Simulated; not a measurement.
## Turning moments in MnFe

MnFe is taken as a test cell of our own (not relaxed), 2 atoms in the cell.

```xyz
2
Lattice="2.5120 0.0000 0.0000 0.0000 2.5120 0.0000 0.0000 0.0000 3.5524" Properties=species:S:1:pos:R:3 pbc="T T T"
Mn    0.0000    0.0000    0.0000
Fe    1.2560    1.2560    1.7762
```

Atoms are numbered from 1 in the order listed.

Method: DFT, LDA, PAW (an earlier, harder data set), plane waves, scalar-relativistic in a development build ahead of 0.2.0.

| Setting | Value |
| --- | --- |
| Plane-wave cutoff | 844 eV |
| k-point mesh | 4×4×3 (Γ-centred) |
| Occupations | Gaussian smearing, 0.1 eV |

Site vectors of these older runs were integrated over wider regions than atomic spheres, and need not add up to the total.

The mesh is coarse, so energy differences (and at times their sign) aren't converged.

Spins are non-collinear; moments are vectors (x, y, z) in μB. Without spin–orbit coupling a common rotation of all moments costs nothing, so only their relative directions matter.

By default the program goes on after convergence only on a hint of a lower state. With a search on, the program may also reshape the start on open shells.

Only this run was made, so its end need not be the lowest state of the cell.

Question: Start Mn1 (1.04, -0.40, 0.45), Fe2 (-0.51, -2.36, 0.97); default search for lower states. What happens?

Answer: It converges in 31 iterations: sizes Mn1 1.56, Fe2 0.97 μB (collinear, opposed), net moment 0.62 μB; the program warns that the starting moments weren't kept.

The LDA single point behind this (2 atoms in its input) took 12 s of wall time on 2 threads (processor not recorded).
